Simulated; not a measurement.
The elements of this relaxed trial crystal are hidden behind letters.

```
lattice vectors (Å)
   3.8733    0.0000    0.0000
  -1.9366    3.3543    0.0000
   0.0000    0.0000    5.5796
fractional positions
X 0.6651 0.6651 0.3353
X 0.3349 0.0000 0.3353
X 0.0000 0.3349 0.3353
X 0.6651 0.0000 0.6647
X 0.0000 0.6651 0.6647
X 0.3349 0.3349 0.6647
Z 0.0000 0.0000 0.0000
```

The calculation used DFT PBE, scalar-relativistic, plane waves, PAW. Plane waves to 420 eV, a 12×12×6 mesh through Γ for the 7-atom cell and 0.10 eV Gaussian smearing; no spin polarisation.

* Space group: P-31m (No. 162)
* Conventional cell: a = 3.873 Å, c = 5.580 Å
* Volume per atom: 10.36 Å³
* Density: 1.97 g/cm³
* Formation energy: +0.18 eV/atom
* Gap on the 12×12×6 mesh of the 7-atom cell: 0 eV (a metal)

Energies are uncorrected and count from the elements' standard states at the same level.

Problem. X is an s-block element of period 2 and Z is a p-block element of period 3. Which elements are they?

Solution. X = Be, Z = S, so the formula is Be6S. Density times volume gives a mean mass of 1.97 × 10.36/1.6605 = 12.3 u per atom, and this set has 12.3 u. Among the elements that the hints allow, noble gases aside, only these give it. Be is surrounded by 9 Be at 2.23–2.25 Å and 1 S at 2.28 Å; S is surrounded by 6 Be at 2.28 Å.

A structure relaxed within its symmetry needn't be a true minimum. Another cell of the same search, in C222, lies 156 meV/atom lower, so this cell isn't the stable form at this level.

Time and hardware: 3 of the runs behind this (PBE cell relaxation; inputs of 7 atoms) took 19 s to 3.9 min of wall time each, on one thread of Intel Xeon at 2.5 GHz (Skylake/Cascade Lake). Launch command: `dft run input.yaml --threads 1 --pin off --max-ram 2560MiB --backend cpu --events-out ev --progress --plain --runs-dir out`. The hosts were shared with other jobs. The program was a development build.
